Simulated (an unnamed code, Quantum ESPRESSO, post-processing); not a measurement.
# honeycomb SnTe, layer by layer, part 3 of 8

What does each added layer of honeycomb SnTe bring in screening, and what does it do to the gap?

Quantum ESPRESSO 7.5; plane-wave DFT, PBE, GBRV ultrasoft pseudopotentials; geometry by the unnamed code with PAW datasets.

So far. Step 3 (Self-consistent run, 1 layer: no field): The run needed 13 iterations to bring the estimated error under 1e-09 Ry; the largest force on any atom, held or free, is 0.01 eV/Å. Step 6 (Electrostatic potential, 1 layer): The slope in the vacuum is 0.100 eV/Å for an applied 0.10 V/Å, as it should be.

### Step 7. Bands along a path, 1 layer: no field

A bands run reads the converged density and follows the path given under K_POINTS.

Input file n1.f0.bands.in:

```
&control
  prefix = 'n1.f0.bands'
  outdir = './out'
  pseudo_dir = './pseudo'
  calculation = 'bands'
  tefield = .true.
  dipfield = .true.
/
&system
  ibrav = 0
  nat = 2
  ntyp = 2
  ecutwfc = 40
  ecutrho = 200
  occupations = 'smearing'
  smearing = 'fd'
  degauss = 0.004
  edir = 3
  emaxpos = 0.97
  eopreg = 0.04
  eamp = 0.0
  nbnd = 14
/
&electrons
  conv_thr = 1e-07
  mixing_beta = 0.4
  electron_maxstep = 120
  mixing_mode = 'local-TF'
/
ATOMIC_SPECIES
  Te  127.6000  te_pbe_v1.uspp.F.UPF
  Sn  118.7100  sn_pbe_v1.4.uspp.F.UPF
CELL_PARAMETERS angstrom
  4.18419573113321 -0.00000000000000 0.00000000000000
  -2.09209786556660 3.62361979756776 -0.00000000000000
  0.00000000000000 -0.00000000000000 18.69000000000000
ATOMIC_POSITIONS crystal
  Te  0.666666666667 0.333333333333 0.454969784462
  Sn  0.333333333333 0.666666666667 0.545030215538
K_POINTS crystal_b
4
  0.0000000000 0.0000000000 0.0000000000 12
  0.5000000000 0.0000000000 0.0000000000 12
  0.3333333333 0.3333333333 0.0000000000 12
  0.0000000000 0.0000000000 0.0000000000 1
```

Command:

```console
> cp -r out/n1.f0.save out/n1.f0.bands.save
> cp out/n1.f0.xml out/n1.f0.bands.xml
> OMP_NUM_THREADS=1 mpirun -n 4 pw.x -nk 4 -in n1.f0.bands.in > n1.f0.bands.out
```

The program printed:

```text
[banner, memory and clock lines left out]
Program PWSCF v.7.5 starts

          URL

     Presently no symmetry can be used with electric field

     Atomic positions and unit cell read from directory:
     ./out/n1.f0.bands.save/

     G-vector sticks info

     bravais-lattice index     =            0
     lattice parameter (alat)  =       7.9070  a.u.
     unit-cell volume          =    1912.3198 (a.u.)^3
     number of atoms/cell      =            2
     number of atomic types    =            2
     number of electrons       =        20.00
     number of Kohn-Sham states=           14
     kinetic-energy cutoff     =      40.0000  Ry
     charge density cutoff     =     200.0000  Ry
     Exchange-correlation=  SLA  PW   PBX  PBC
                           (   1   4   3   4   0   0   0)

     celldm(1)=   7.906984  celldm(2)=   0.000000  celldm(3)=   0.000000
     celldm(4)=   0.000000  celldm(5)=   0.000000  celldm(6)=   0.000000

     crystal axes: (cart. coord. in units of alat)
               a(1) = (   1.000000  -0.000000   0.000000 )
               a(2) = (  -0.500000   0.866025  -0.000000 )
               a(3) = (   0.000000  -0.000000   4.466808 )

     reciprocal axes: (cart. coord. in units 2 pi/alat)
               b(1) = (  1.000000  0.577350  0.000000 )
               b(2) = (  0.000000  1.154701  0.000000 )
               b(3) = (  0.000000  0.000000  0.223874 )

     PseudoPot. # 1 for Te read from file:
     ./pseudo/te_pbe_v1.uspp.F.UPF
     Pseudo is Ultrasoft + core correction, Zval =  6.0
     Generated by new atomic code, or converted to UPF format
     Using radial grid of  891 points,  5 beta functions with:
                l(1) =   0
                l(2) =   0
                l(3) =   1
                l(4) =   1
                l(5) =   2
     Q(r) pseudized with  6 coefficients,  rinner =    1.800   1.800   1.800
                                                       1.800   1.800

     PseudoPot. # 2 for Sn read from file:
     ./pseudo/sn_pbe_v1.4.uspp.F.UPF
     Pseudo is Ultrasoft + core correction, Zval = 14.0
     Generated by new atomic code, or converted to UPF format
     Using radial grid of  891 points,  6 beta functions with:
                l(1) =   0
                l(2) =   0
                l(3) =   1
                l(4) =   1
                l(5) =   2
                l(6) =   2
     Q(r) pseudized with  8 coefficients,  rinner =    1.350   1.350   1.350
                                                       1.350   1.350

     atomic species   valence    mass     pseudopotential
     Te                6.00   127.60000     Te( 1.00)
     Sn               14.00   118.71000     Sn( 1.00)

     No symmetry found

   Cartesian axes

     site n.     atom                  positions (alat units)
         1        Te     tau(   1) = (   0.5000000   0.2886751   2.0322628  )
         2        Sn     tau(   2) = (  -0.0000000   0.5773503   2.4345455  )

     number of k points=    37  Fermi-Dirac smearing, width (Ry)=  0.0040
                       cart. coord. in units 2pi/alat
        k(    1) = (   0.0000000   0.0000000   0.0000000), wk =   0.0540541
        k(    2) = (   0.0416667   0.0240563   0.0000000), wk =   0.0540541
        k(    3) = (   0.0833333   0.0481125   0.0000000), wk =   0.0540541
        k(    4) = (   0.1250000   0.0721688   0.0000000), wk =   0.0540541
        k(    5) = (   0.1666667   0.0962250   0.0000000), wk =   0.0540541
        k(    6) = (   0.2083333   0.1202813   0.0000000), wk =   0.0540541
        k(    7) = (   0.2500000   0.1443376   0.0000000), wk =   0.0540541
        k(    8) = (   0.2916667   0.1683938   0.0000000), wk =   0.0540541
        k(    9) = (   0.3333333   0.1924501   0.0000000), wk =   0.0540541
        k(   10) = (   0.3750000   0.2165064   0.0000000), wk =   0.0540541
        k(   11) = (   0.4166667   0.2405626   0.0000000), wk =   0.0540541
        k(   12) = (   0.4583333   0.2646189   0.0000000), wk =   0.0540541
        k(   13) = (   0.5000000   0.2886751   0.0000000), wk =   0.0540541
        k(   14) = (   0.4861111   0.3127314   0.0000000), wk =   0.0540541
        k(   15) = (   0.4722222   0.3367877   0.0000000), wk =   0.0540541
        k(   16) = (   0.4583333   0.3608439   0.0000000), wk =   0.0540541
        k(   17) = (   0.4444444   0.3849002   0.0000000), wk =   0.0540541
        k(   18) = (   0.4305556   0.4089564   0.0000000), wk =   0.0540541
        k(   19) = (   0.4166667   0.4330127   0.0000000), wk =   0.0540541
        k(   20) = (   0.4027778   0.4570690   0.0000000), wk =   0.0540541
        k(   21) = (   0.3888889   0.4811252   0.0000000), wk =   0.0540541
        k(   22) = (   0.3750000   0.5051815   0.0000000), wk =   0.0540541
        k(   23) = (   0.3611111   0.5292377   0.0000000), wk =   0.0540541
        k(   24) = (   0.3472222   0.5532940   0.0000000), wk =   0.0540541
        k(   25) = (   0.3333333   0.5773503   0.0000000), wk =   0.0540541
        k(   26) = (   0.3055556   0.5292377   0.0000000), wk =   0.0540541
        k(   27) = (   0.2777778   0.4811252   0.0000000), wk =   0.0540541
        k(   28) = (   0.2500000   0.4330127   0.0000000), wk =   0.0540541
        k(   29) = (   0.2222222   0.3849002   0.0000000), wk =   0.0540541
        k(   30) = (   0.1944444   0.3367877   0.0000000), wk =   0.0540541
        k(   31) = (   0.1666667   0.2886751   0.0000000), wk =   0.0540541
        k(   32) = (   0.1388889   0.2405626   0.0000000), wk =   0.0540541
        k(   33) = (   0.1111111   0.1924501   0.0000000), wk =   0.0540541
        k(   34) = (   0.0833333   0.1443376   0.0000000), wk =   0.0540541
        k(   35) = (   0.0555556   0.0962250   0.0000000), wk =   0.0540541
        k(   36) = (   0.0277778   0.0481125   0.0000000), wk =   0.0540541
        k(   37) = (   0.0000000   0.0000000   0.0000000), wk =   0.0540541

     Dense  grid:    91305 G-vectors     FFT dimensions: (  36,  36, 160)

     Smooth grid:    65255 G-vectors     FFT dimensions: (  32,  32, 144)

     The potential is recalculated from file :
     ./out/n1.f0.bands.save/charge-density

     negative rho (up, down):  5.204E-05 0.000E+00

     Adding external electric field

     Computed dipole along edir(3) :
        Dipole                0.0872 Ry au,          0.2217 Debye
        Dipole field          0.0006 Ry au,

        Potential amp.       -0.0389 Ry
        Total length         33.9062 bohr

     Starting wfcs are   13 randomized atomic wfcs +    1 random wfcs

     Band Structure Calculation
     Davidson diagonalization with overlap

     ethr =  5.00E-10,  avg # of iterations = 53.5

     End of band structure calculation

          k = 0.0000 0.0000 0.0000 (  8069 PWs)   bands (ev):

   -23.1917 -23.1917 -23.1376 -23.1376 -23.1238 -13.6639  -8.0486  -2.8077
    -2.5681  -2.5681  -0.4541   1.1568   1.1568   2.1117

          k = 0.0417 0.0241 0.0000 (  8089 PWs)   bands (ev):

   -23.1918 -23.1915 -23.1378 -23.1376 -23.1236 -13.6497  -8.0457  -2.8535
    -2.6622  -2.5975  -0.3350   1.0974   1.1842   2.1354

          k = 0.0833 0.0481 0.0000 (  8097 PWs)   bands (ev):

   -23.1921 -23.1906 -23.1384 -23.1377 -23.1231 -13.6074  -8.0385  -3.1366
    -2.7121  -2.6802  -0.1012   0.9826   1.2580   2.2060

          k = 0.1250 0.0722 0.0000 (  8120 PWs)   bands (ev):

   -23.1925 -23.1892 -23.1393 -23.1379 -23.1223 -13.5380  -8.0318  -3.5525
    -2.8031  -2.6991  -0.0001   0.9814   1.3573   2.3205

          k = 0.1667 0.0962 0.0000 (  8136 PWs)   bands (ev):

   -23.1931 -23.1874 -23.1405 -23.1381 -23.1212 -13.4435  -8.0337  -3.9773
    -2.9500  -2.6815  -0.1268   1.1441   1.4568   2.4649

          k = 0.2083 0.1203 0.0000 (  8146 PWs)   bands (ev):

   -23.1938 -23.1853 -23.1419 -23.1384 -23.1200 -13.3267  -8.0555  -4.3609
    -3.1060  -2.6805  -0.3347   1.2939   1.5358   2.6125

          k = 0.2500 0.1443 0.0000 (  8180 PWs)   bands (ev):

   -23.1946 -23.1830 -23.1433 -23.1387 -23.1187 -13.1919  -8.1098  -4.6715
    -3.2590  -2.7169  -0.5182   1.3185   1.5841   2.7610

          k = 0.2917 0.1684 0.0000 (  8168 PWs)   bands (ev):

   -23.1954 -23.1807 -23.1448 -23.1389 -23.1173 -13.0451  -8.2043  -4.8892
    -3.4002  -2.8070  -0.6316   1.2157   1.6025   2.9449

          k = 0.3333 0.1925 0.0000 (  8166 PWs)   bands (ev):

   -23.1962 -23.1786 -23.1461 -23.1392 -23.1160 -12.8949  -8.3355  -5.0092
    -3.5228  -2.9509  -0.6630   1.0426   1.5991   3.1507

          k = 0.3750 0.2165 0.0000 (  8184 PWs)   bands (ev):

   -23.1969 -23.1768 -23.1472 -23.1394 -23.1149 -12.7529  -8.4852  -5.0447
    -3.6223  -3.1278  -0.6271   0.8533   1.5841   3.2274

          k = 0.4167 0.2406 0.0000 (  8170 PWs)   bands (ev):

   -23.1974 -23.1754 -23.1480 -23.1395 -23.1141 -12.6336  -8.6247  -5.0236
    -3.6954  -3.3031  -0.5541   0.6830   1.5666   3.1498

          k = 0.4583 0.2646 0.0000 (  8176 PWs)   bands (ev):

   -23.1978 -23.1746 -23.1485 -23.1396 -23.1135 -12.5529  -8.7239  -4.9842
    -3.7401  -3.4355  -0.4818   0.5595   1.5534   3.0682

          k = 0.5000 0.2887 0.0000 (  8174 PWs)   bands (ev):

   -23.1979 -23.1743 -23.1487 -23.1397 -23.1133 -12.5242  -8.7598  -4.9651
    -3.7551  -3.4857  -0.4508   0.5129   1.5486   3.0368

          k = 0.4861 0.3127 0.0000 (  8176 PWs)   bands (ev):

   -23.1978 -23.1744 -23.1487 -23.1397 -23.1133 -12.5216  -8.7590  -4.9654
    -3.7914  -3.4745  -0.4200   0.5210   1.5239   3.0473

          k = 0.4722 0.3368 0.0000 (  8164 PWs)   bands (ev):

   -23.1975 -23.1746 -23.1485 -23.1398 -23.1133 -12.5140  -8.7568  -4.9674
    -3.8827  -3.4526  -0.3380   0.5485   1.4567   3.0790

          k = 0.4583 0.3608 0.0000 (  8178 PWs)   bands (ev):

   -23.1970 -23.1750 -23.1484 -23.1401 -23.1133 -12.5015  -8.7534  -4.9742
    -4.0011  -3.4321  -0.2345   0.6057   1.3642   3.1333

          k = 0.4444 0.3849 0.0000 (  8194 PWs)   bands (ev):

   -23.1963 -23.1756 -23.1481 -23.1404 -23.1132 -12.4848  -8.7495  -4.9917
    -4.1227  -3.4162  -0.1511   0.7081   1.2685   3.2130

          k = 0.4306 0.4090 0.0000 (  8184 PWs)   bands (ev):

   -23.1954 -23.1762 -23.1478 -23.1408 -23.1132 -12.4646  -8.7458  -5.0274
    -4.2264  -3.4052  -0.1201   0.8600   1.1914   3.3225

          k = 0.4167 0.4330 0.0000 (  8194 PWs)   bands (ev):

   -23.1945 -23.1770 -23.1475 -23.1413 -23.1131 -12.4419  -8.7431  -5.0861
    -4.2966  -3.3996  -0.1448   1.0274   1.1611   3.4680

          k = 0.4028 0.4571 0.0000 (  8208 PWs)   bands (ev):

   -23.1935 -23.1778 -23.1471 -23.1418 -23.1131 -12.4178  -8.7420  -5.1644
    -4.3293  -3.4003  -0.2079   1.0837   1.2759   3.6559

          k = 0.3889 0.4811 0.0000 (  8190 PWs)   bands (ev):

   -23.1925 -23.1785 -23.1467 -23.1423 -23.1130 -12.3939  -8.7430  -5.2502
    -4.3312  -3.4078  -0.2879   1.0947   1.4375   3.8897

          k = 0.3750 0.5052 0.0000 (  8188 PWs)   bands (ev):

   -23.1916 -23.1793 -23.1463 -23.1428 -23.1130 -12.3719  -8.7461  -5.3299
    -4.3137  -3.4220  -0.3665   1.1160   1.5644   4.1645

          k = 0.3611 0.5292 0.0000 (  8190 PWs)   bands (ev):

   -23.1909 -23.1798 -23.1459 -23.1433 -23.1129 -12.3536  -8.7506  -5.3931
    -4.2878  -3.4404  -0.4305   1.1439   1.6449   4.4518

          k = 0.3472 0.5533 0.0000 (  8194 PWs)   bands (ev):

   -23.1904 -23.1802 -23.1456 -23.1437 -23.1129 -12.3412  -8.7550  -5.4333
    -4.2644  -3.4578  -0.4717   1.1696   1.6824   4.5137

          k = 0.3333 0.5774 0.0000 (  8196 PWs)   bands (ev):

   -23.1903 -23.1803 -23.1455 -23.1438 -23.1128 -12.3366  -8.7570  -5.4471
    -4.2543  -3.4657  -0.4858   1.1811   1.6906   4.4977

          k = 0.3056 0.5292 0.0000 (  8212 PWs)   bands (ev):

   -23.1908 -23.1800 -23.1459 -23.1433 -23.1129 -12.3582  -8.7433  -5.3922
    -4.3054  -3.4208  -0.4314   1.1142   1.6933   4.5467

          k = 0.2778 0.4811 0.0000 (  8198 PWs)   bands (ev):

   -23.1918 -23.1794 -23.1463 -23.1425 -23.1132 -12.4279  -8.6898  -5.2348
    -4.4421  -3.2905  -0.2855   0.9313   1.7232   4.3426

          k = 0.2500 0.4330 0.0000 (  8168 PWs)   bands (ev):

   -23.1928 -23.1792 -23.1464 -23.1416 -23.1138 -12.5450  -8.5893  -4.9922
    -4.6016  -3.1168  -0.0946   0.7343   1.7380   3.9469

          k = 0.2222 0.3849 0.0000 (  8186 PWs)   bands (ev):

   -23.1936 -23.1796 -23.1461 -23.1408 -23.1148 -12.6989  -8.4523  -4.7334
    -4.6747  -2.9416   0.0442   0.6536   1.7078   3.5841

          k = 0.1944 0.3368 0.0000 (  8176 PWs)   bands (ev):

   -23.1939 -23.1806 -23.1453 -23.1401 -23.1160 -12.8734  -8.3043  -4.7685
    -4.3262  -2.7957   0.0435   0.7716   1.6431   3.2749

          k = 0.1667 0.2887 0.0000 (  8168 PWs)   bands (ev):

   -23.1939 -23.1822 -23.1442 -23.1394 -23.1174 -13.0526  -8.1753  -4.6934
    -3.9481  -2.6990   0.0086   0.9366   1.5837   3.0124

          k = 0.1389 0.2406 0.0000 (  8172 PWs)   bands (ev):

   -23.1936 -23.1842 -23.1428 -23.1389 -23.1190 -13.2227  -8.0866  -4.4854
    -3.5717  -2.6565   0.0215   0.9904   1.5700   2.7867

          k = 0.1111 0.1925 0.0000 (  8146 PWs)   bands (ev):

   -23.1932 -23.1864 -23.1412 -23.1384 -23.1205 -13.3734  -8.0421  -4.1510
    -3.2263  -2.6574   0.0841   0.9276   1.5486   2.5832

          k = 0.0833 0.1443 0.0000 (  8130 PWs)   bands (ev):

   -23.1927 -23.1885 -23.1398 -23.1381 -23.1218 -13.4971  -8.0306  -3.7207
    -2.9402  -2.6815   0.1217   0.8601   1.4467   2.3926

          k = 0.0556 0.0962 0.0000 (  8116 PWs)   bands (ev):

   -23.1922 -23.1902 -23.1386 -23.1378 -23.1229 -13.5887  -8.0360  -3.2512
    -2.7362  -2.7025  -0.0192   0.9238   1.3022   2.2383

          k = 0.0278 0.0481 0.0000 (  8090 PWs)   bands (ev):

   -23.1919 -23.1914 -23.1379 -23.1376 -23.1235 -13.6450  -8.0448  -2.8783
    -2.6791  -2.6080  -0.3001   1.0784   1.1942   2.1433

          k = 0.0000 0.0000 0.0000 (  8069 PWs)   bands (ev):

   -23.1917 -23.1917 -23.1376 -23.1376 -23.1238 -13.6639  -8.0486  -2.8077
    -2.5681  -2.5681  -0.4541   1.1568   1.1568   2.1117

     XML data file, pseudopotentials, collected wavefunctions

```

This step gave:

| Item | Value |
| --- | --- |
| dipole along the normal | 0.04616 e·Å |
| valence top, on the run's zero | -2.568 eV |
| conduction bottom, on the run's zero | -0.6630 eV |
| gap by band count | 1.905 eV |

Band numbers count within the set of bands kept for display. Electronic bands along the path, in eV, zero at the highest filled level of the SCF mesh; v1 is the highest filled band, c1 the lowest empty one:

| point | v4 | v3 | v2 | v1 | c1 | c2 | c3 | c4 |
| --- | --- | --- | --- | --- | --- | --- | --- | --- |
| Γ | -5.48 | -0.24 | 0.00 | 0.00 | 2.11 | 3.73 | 3.73 | 4.68 |
| halfway | -5.54 | -2.10 | -0.69 | -0.15 | 2.05 | 3.89 | 4.15 | 5.33 |
| M | -6.19 | -2.40 | -1.19 | -0.92 | 2.12 | 3.08 | 4.12 | 5.60 |
| halfway | -6.17 | -2.52 | -1.73 | -0.83 | 2.42 | 3.60 | 3.73 | 6.04 |
| K | -6.19 | -2.88 | -1.69 | -0.90 | 2.08 | 3.75 | 4.26 | 7.07 |
| halfway | -5.61 | -2.13 | -1.38 | -0.13 | 2.58 | 3.50 | 4.15 | 5.58 |
| Γ | -5.48 | -0.24 | 0.00 | 0.00 | 2.11 | 3.73 | 3.73 | 4.68 |

The electronic bands as a text plot (rows in eV, shown from -6.2 to 4.7 only):

```
    4.5 |+                              ++++++++++              +
    4.0 |   ++++++++++++++++++++++  ++++          ++++++++++++
    3.5 |++++++++     +++         ++++++++++++    +++++++++++++++
    3.1 |                +++++++++            ++++
    2.6 |   +++++                +++          ++++++++++++++++
    2.2 |+++     +++     ++++++++   ++++++++++                +++
    1.7 |           +++++
    1.3 |
    0.8 |
    0.4 |
   -0.1 |*************                            ***************
   -0.5 |   *  *****  *****                 ******      ********
   -1.0 |    **     ************************          **  **
   -1.4 |      **             *****                 **  **
   -1.9 |        ***               *****************  **
   -2.3 |           ****************          ********
   -2.8 |                           **********
   -3.2 |
   -3.7 |
   -4.2 |
   -4.6 |
   -5.1 |
   -5.5 |*************                            ***************
   -6.0 |             ****************************
         Γ                   M           K                      Γ
```

Along this path the valence top lies at Γ and the conduction bottom between Γ and M.

### Step 8. Polarisability from the dipole between 0 and 0.1 V/A, 1 layer

Read from the output:

- change of slope in the vacuum: 0.09997 eV/Å
- polarisability a cell: 5.431 Å³
- sheet polarisability 4πα/A: 4.501 Å

Table of change of the potential energy, second field less first by z:

| z (Å) | change of the potential energy, second field less first (eV) |
| --- | --- |
| 0.0 | -0.362 |
| 0.5 | -0.667 |
| 1.0 | -0.617 |
| 1.5 | -0.567 |
| 2.0 | -0.517 |
| 2.5 | -0.467 |
| 3.0 | -0.417 |
| 3.5 | -0.367 |
| 4.0 | -0.317 |
| 4.5 | -0.267 |
| 5.0 | -0.217 |
| 5.5 | -0.168 |
| 6.0 | -0.120 |
| 6.5 | -0.0760 |
| 7.0 | -0.0388 |
| 7.5 | -0.0143 |
| 8.0 | -0.00277 |
| 8.5 | 0.00137 |
| 9.0 | 0.00117 |
| 9.5 | -4.6e-4 |
| 10.0 | -6.6e-4 |
| 10.5 | 0.00170 |
| 11.0 | 0.00775 |
| 11.5 | 0.0231 |
| 12.0 | 0.0519 |
| 12.5 | 0.0913 |
| 13.0 | 0.137 |
| 13.5 | 0.185 |
| 14.0 | 0.234 |
| 14.5 | 0.284 |
| 15.0 | 0.333 |
| 15.5 | 0.383 |
| 16.0 | 0.433 |
| 16.5 | 0.483 |
| 17.0 | 0.533 |
| 17.5 | 0.583 |
| 18.0 | 0.633 |
| 18.5 | -0.0203 |

(Continued in part 4 of 8.)

[Logs are printed without paths, hosts, clocks, repeated set-up lines and the standing remarks that a program may print on its own settings, such as how far it seeks lower states.]

[Hosts, paths, dates, database ids (printed as entryN), source tags and the programs' standing remarks are cut or masked in the printed files.]

[Maps of the electrostatic potential energy from the unnamed code leave out the sawtooth potential of an applied field or a dipole correction, so their vacuum need not be flat; planar profiles and work functions include it.]
